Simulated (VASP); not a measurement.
Write the native input for VASP 6.6.1 that does the following.

```
Task                   : relaxation of the atoms
Functional             : PBE
Potentials or basis    : VASP PAW PBE potentials, release 64 (Li_sv, F)
Cutoff                 : 520 eV
k mesh                 : 9 × 9 × 1
Occupations            : gaussian, width 0.03 eV
Spin                   : no spin polarisation
Dipole correction      : yes
Further INCAR settings : ALGO = Normal; EDIFF = 1e-07; IBRION = 2; EDIFFG = -0.01; NSW = 90
```

The structure of LiF lies in POSCAR:

```
LiF
1.0
    2.8666675000      0.0000000000      0.0000000000
    0.0000000000      2.8666675000      0.0000000000
    0.0000000000      0.0000000000     11.0811200000
Li F
4 4
Direct
    0.0000000000      0.0000000000      0.2256089600
    0.5000000000      0.5000000000      0.4085363200
    0.0000000000      0.0000000000      0.5914636800
    0.5000000000      0.5000000000      0.7743910400
    0.5000000000      0.5000000000      0.2256089600
    0.0000000000      0.0000000000      0.4085363200
    0.5000000000      0.5000000000      0.5914636800
    0.0000000000      0.0000000000      0.7743910400
```

The cell was built by a generator and needn't be a form met in nature.

The input as run:

INCAR

```
SYSTEM = LiF
PREC = Accurate
ENCUT = 520
EDIFF = 1E-7
ISMEAR = 0
SIGMA = 0.03
LREAL = .False.
LASPH = .True.
NELM = 120
ALGO = Normal
ISIF = 2
LWAVE = .False.
LCHARG = .False.
LDIPOL = .True.
IDIPOL = 3
DIPOL = 0.5 0.5 0.500
GGA = PE
IBRION = 2
NSW = 90
EDIFFG = -0.01
KPAR = 2
```

KPOINTS

```
Automatic mesh
0
Gamma
  9 9 1
  0 0 0
```

Potentials or basis: VASP PAW PBE potentials, release 64 (Li_sv, F).

Launch:

```console
$ cat potpaw_PBE.64/Li_sv/POTCAR potpaw_PBE.64/F/POTCAR > POTCAR
$ mpirun -np 2 vasp_std > vasp.out
```

Results of the run:

The energy gained by relaxing is 2.6 meV/atom, the ionic steps are 7 and the largest force after relaxing is 0.006 eV/Å. The band gap on the k mesh is 6.47 eV, indirect (least direct gap 6.57 eV).

Wall time 100 s on 2 MPI ranks on Intel(R) Xeon(R) Platinum 8488C (Sapphire Rapids) (shared host), peak memory 0.2 GiB a rank.
